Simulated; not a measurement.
Computed with DFT PBE, scalar-relativistic, plane waves, PAW. Settings: cutoff 420 eV, Γ-centred meshes spaced at most about 0.3 Å⁻¹, and about 0.25 Å⁻¹ or finer for metals (2π included), Gaussian smearing. No spin polarisation.

All energies are static (0 K, no zero-point motion).

Two forms of Co2Si5Ru3 were relaxed alike.

A.

Space group P4/mmm (No. 123). a = 2.912 Å, b = 2.912 Å, c = 14.053 Å, α = 90.00°, β = 90.00°, γ = 90.00°
```tsv
atom	site	symmetry	x	y	z
Co	2g	4mm	0.0000	0.0000	0.4076
Si	2h	4mm	0.5000	0.5000	0.1047
Si	2h	4mm	0.5000	0.5000	0.3146
Si	1d	4/mmm	0.5000	0.5000	0.5000
Ru	1a	4/mmm	0.0000	0.0000	0.0000
Ru	2g	4mm	0.0000	0.0000	0.2100
```

B.

Space group P4/mmm (No. 123). a = 2.912 Å, b = 2.912 Å, c = 14.067 Å, α = 90.00°, β = 90.00°, γ = 90.00°
| atom | site | symmetry | x | y | z |
| --- | --- | --- | --- | --- | --- |
| Co | 2g | 4mm | 0.0000 | 0.0000 | 0.3023 |
| Si | 1c | 4/mmm | 0.5000 | 0.5000 | 0.0000 |
| Si | 2h | 4mm | 0.5000 | 0.5000 | 0.2098 |
| Si | 2h | 4mm | 0.5000 | 0.5000 | 0.3948 |
| Ru | 2g | 4mm | 0.0000 | 0.0000 | 0.8950 |
| Ru | 1b | 4/mmm | 0.0000 | 0.0000 | 0.5000 |

Question: Which arrangement of the elements on these sites is preferred, and by what margin?

Answer: They are level within the accuracy (5 meV/atom apart, with A the lower in these runs). The two share one framework of sites and differ in which element sits where. A has space group P4/mmm (No. 123), 11.9 Å³/atom and no gap on its mesh; B has space group P4/mmm (No. 123), 11.9 Å³/atom and no gap. Counting Si atoms around Co and Ru (those within 1.25 times the shortest such distance or 1.15 times the sum of covalent radii, 1.27 where that leaves under three), A and B both have Co 8, Ru 8. In A, Co is surrounded by 8 Si at 2.43–2.44 Å, 1 Co at 2.60 Å, 1 Ru at 2.78 Å and 4 Co at 2.91 Å; Si on a site of symmetry 4mm has 8 Ru at 2.53–2.54 Å and 6 Si at 2.91–2.95 Å; around Ru on a site of symmetry 4/mmm lie 8 Si at 2.53 Å and 6 Ru at 2.91–2.95 Å; 3 more sites not described. In B, around Co lie 8 Si at 2.44 Å, 2 Ru at 2.77–2.78 Å and 4 Co at 2.91 Å; Si on a site of symmetry 4/mmm has 8 Ru at 2.53 Å and 6 Si at 2.91–2.95 Å; around Ru on a site of symmetry 4mm lie 8 Si at 2.53 Å, 1 Co at 2.77 Å and 5 Ru at 2.91–2.96 Å; 3 more sites not described. Both come from invented guesses. Checks on A: no imaginary mode at Γ (other wave vectors untested). Checks on B: no imaginary mode at Γ (other wave vectors untested).

For metals, differences of a few meV/atom aren't resolved.
